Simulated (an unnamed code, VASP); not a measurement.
ZnO in VASP and in the unnamed code

```xyz
2
Lattice="4.3380 0.0000 0.0000 -2.1690 3.7568 0.0000 0.0000 0.0000 3.4557" Properties=species:S:1:pos:R:3 pbc="T T T"
Zn    0.0000    0.0000    0.0000
O     0.0000    0.0000    1.7278
```

Alike in both runs: task relaxation of cell and atoms; functional PBE; k mesh 6 × 6 × 8; occupations gaussian, width 0.02 eV; no spin polarisation.

|  | VASP | unnamed code |
| --- | --- | --- |
| version | VASP 6.6.1 | unnamed code |
| potentials or method | VASP PAW PBE potentials, release 64 (Zn, O) | scalar-relativistic, plane waves, PAW |
| plane-wave cutoff (eV) | 600 | 420 |
| valence electrons in the cell | 18 | 18 |

|  | VASP | unnamed code | unnamed code less VASP |
| --- | --- | --- | --- |
| gap on the k mesh at the Fermi level, each at its own relaxed structure (eV) | 1.66 | 1.80 | +0.141 |
| relaxed volume (Å³/atom) | 34.12 | 36.46 | +2.340 |
| relaxed cell length with the largest relative difference (Å) | 4.764 | 4.934 | +0.1700 |
| energy change over the relaxation (meV/atom) | -4 | -7 | -2.9 |

One of these differences is far larger than is usual between the two programs; its cause wasn't traced.

Caveats: the volume moved by over 15 % (VASP). A k mesh can miss the band edges.

How long it took:

- unnamed code: 46 s of wall time on 1 thread of an Arm Neoverse V1, started by `dft run input.yaml --threads 1 --pin off --max-ram 2560MiB --backend cpu --events-out ev --progress --plain --runs-dir out`.

Each run was timed once on a host shared with other jobs, which can slow it. The unnamed code's time covers its whole relaxation, of 20 steps. The unnamed code was a development build. These times show the scale of the cost.
